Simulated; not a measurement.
A set of 12 reactions (ligand exchange), with CCSD(T)/CBS values in kJ/mol:

```
                                                            reaction      ΔE
    `CB[Te][AlH2]` + `C=C[SiH2]S` → `C=C[SiH2][S][AlH2]` + `CB[TeH]`   -18.3
           `[NH2][SnH]([OH])[F]` + HCl → `[NH2][SnH]([F])[Cl]` + H₂O   -65.0
                                    `NB(S)S` + HBr → `SB(S)Br` + NH₃    20.0
                `O[SiH](F)N[SiH3]` + HBr → `F[SiH](Br)N[SiH3]` + H₂O    11.0
  `[CH3][In]([F])[c]1ccccc1` + HI → `[CH3][In]([F])[I]` + `c1ccccc1`  -158.1
     `O[SiH](O)[SiH3]` + `O[SiH](O)S` → `O[SiH](O)S[SiH](O)O` + SiH₄   -98.1
             `BC(=C)[NH][GeH3]` + `N=CO` → `BOC=N` + `C=C[NH][GeH3]`   -84.9
               `FC(F)(F)[SiH2]Cl` + CH₃NH₂ → `CN[SiH2]Cl` + `FC(F)F`  -105.0
                        `FC[SiH]1CC1` + CH₃SH → `CS[SiH]1CC1` + `CF`   -81.2
`[OH][Mg][N]([SiH3])[SiH3]` + HCl → `[OH][Mg][Cl]` + `[SiH3]N[SiH3]`  -100.2
       `FB[SiH2][SiH3]` + `O[SiH2]O` → `O[SiH2]O[SiH2][SiH3]` + `BF`  -116.6
                     `FB[SiH2][SiH3]` + H₂S → `[SiH3][SiH2]BS` + H–F    22.5
```

Computed with an electronic-structure code on PBE0-D4/def2-TZVP structures; ΔE is electronic, products minus reactants. CBS: MP2 limit from def2 TZ/QZ plus the TZ coupled-cluster correction, frozen cores. This one scheme is used for every species. Functionals use def2-TZVPP. B3LYP here is the variant with VWN-RPA as its local correlation; programs differ in this. Elements past krypton have def2 core potentials. For Br, Ge, I, In, Mg, Sn, Te outer-core shells are correlated without core-valence functions, which leaves a few kJ/mol of doubt a bond. Scalar relativity is left out up to krypton. One conformer a species, not always the lowest.

(1) Give the mean, mean absolute and largest difference (level minus CCSD(T)/CBS, kJ/mol) for: r2SCAN-D4, PBE0-D4, B3LYP-D4, ωB97M-V, B2PLYP, PBE, PBE0, B3LYP, MP2/def2-TZVPP, SCS-MP2/def2-TZVPP, HF/def2-QZVPP, MP2/def2-QZVPP, SCS-MP2/def2-QZVPP, HF/CBS(def2). (An estimate is asked.)

The largest T1 diagnostic in the set is 0.016, for `[SiH3][SiH2]BS` (customary mark 0.02).

CCSD(T)/CBS is a level of theory with its own doubt, and the functionals carry their triple-zeta basis error, so these figures describe this set and don't rank the functionals.

Results:

(1) The program gave:
| level | mean | mean absolute | largest |
| --- | --- | --- | --- |
| r2SCAN-D4 | 0.8 | 3.8 | 8.6 |
| PBE0-D4 | 0.8 | 4.5 | 15.3 |
| B3LYP-D4 | 0.9 | 3.7 | 9.5 |
| ωB97M-V | 0.9 | 4.2 | -10.0 |
| B2PLYP | 1.3 | 4.8 | 11.8 |
| PBE | 5.4 | 7.0 | 29.8 |
| PBE0 | 2.1 | 6.2 | 19.9 |
| B3LYP | 3.4 | 8.5 | 18.7 |
| MP2/def2-TZVPP | -1.8 | 4.6 | 9.8 |
| SCS-MP2/def2-TZVPP | 0.0 | 4.8 | -10.4 |
| HF/def2-QZVPP | -3.6 | 18.2 | 35.7 |
| MP2/def2-QZVPP | -3.4 | 4.3 | -10.2 |
| SCS-MP2/def2-QZVPP | -1.5 | 3.8 | -11.6 |
| HF/CBS(def2) | -3.6 | 18.3 | 35.8 |

Wall-clock times of runs on species here (2 to 17 atoms): PBE0-D4/def2-TZVPP single point (44 runs), 0.15 to 5.5 s each on 2 to 4 threads, plus one NVIDIA H100 GPU for 3 of the runs; B97M-V/def2-TZVPP single point (36 runs), 0.45 to 16 s each on 2 to 4 threads, plus one NVIDIA H100 GPU for one of the runs; MP2/def2-QZVPP single point (27 runs), 4.3 to 40 s each on 2 to 4 threads, plus one NVIDIA H100 GPU for 3 of the runs; PBE0-D4/def2-TZVP vibrational analysis (34 runs), 0.8 s to 3.6 min each on 2 to 4 threads, plus one NVIDIA H100 GPU for one of the runs. They ran on various AMD EPYC, Arm Neoverse and Intel Xeon processors (where recorded). Some hosts and some GPUs were shared, and the program was a development build.
